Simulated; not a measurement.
Method: DFT PBE, scalar-relativistic, plane waves, PAW, and for the lanthanide a 4f-in-core norm-conserving potential. Settings: cutoff 690 eV, Γ-centred meshes spaced at most about 0.3 Å⁻¹, and about 0.25 Å⁻¹ or finer for metals (2π included), Gaussian smearing. No spin polarisation.

All energies are static (0 K, no zero-point motion).

Two relaxed structures of TbGa2O3:

A.

```xyz
6
Lattice="5.5814 -2.3168 0.0000 5.5814 2.3168 0.0000 -0.0433 0.0000 3.5465" Properties=species:S:1:pos:R:3 pbc="T T T"
Tb    0.0000    0.0000    0.0000
Ga    7.3094    0.0000    1.7911
Ga    3.8101    0.0000    1.7553
O     9.6343    0.0000    1.7563
O     5.5814    0.0000    0.0000
O     1.4852    0.0000    1.7902
```

B.

```xyz
6
Lattice="3.0201 1.7437 2.8977 -3.0201 1.7437 2.8977 0.0000 -3.4873 2.8977" Properties=species:S:1:pos:R:3 pbc="T T T"
Tb    0.0000    0.0000    0.0000
Ga    0.0000    0.0000    5.8235
Ga    0.0000    0.0000    2.8695
O    -1.5101    0.8718    1.4488
O     1.5101    0.8718    1.4488
O     0.0000   -1.7437    1.4488
```

**Question.** Which form is favoured at zero pressure, and by what margin per atom?

**Answer.** B is lower, by 39 meV/atom. A has space group C2/m (No. 12), 15.3 Å³/atom and no gap on its mesh; B has space group R-3m (No. 166), 15.3 Å³/atom and no gap. Counting O atoms around Ga and Tb (those within 1.25 times the shortest such distance or 1.15 times the sum of covalent radii, 1.27 where that leaves under three; the shortest distance is added where it exceeds 1.18 times the sum of covalent radii), A has Tb 6, Ga 5 from 2.3 Å and B has Tb 6, Ga 3 from 2.2 Å. In A, Tb is surrounded by 6 O at 2.32–2.33 Å and 8 Ga at 3.40 Å; around Ga lie 3 O at 2.33 Å, 2 O at 2.49 Å, 2 Ga at 3.12 Å and 4 Tb at 3.40 Å; O on a site of symmetry m is surrounded by 3 Ga at 2.33 Å and 2 Tb at 2.33 Å; 1 more site not described. In B, around Tb lie 6 O at 2.27 Å and 2 Ga at 2.87 Å; Ga has 3 O at 2.25 Å and 1 Tb at 2.87 Å; O is surrounded by 2 Ga at 2.25 Å and 2 Tb at 2.27 Å. Both come from invented guesses. The lowest form computed isn't among them: it has space group P4/mmm (No. 123), 14.3 Å³/atom and lies 49 meV/atom below the best shown.

In C2/m, R-3m an odd number of valence electrons (the lanthanide is held trivalent, its 4f shell in the core) allows no gap without spin; another valence of the lanthanide, a larger cell or a magnetic state could open one. Cells relaxed within their symmetry can be saddle points. Some types were kept out of the candidates beforehand, so the set may lack a known form.

The lanthanide is trivalent by construction, without f bands, f moments or other valences.
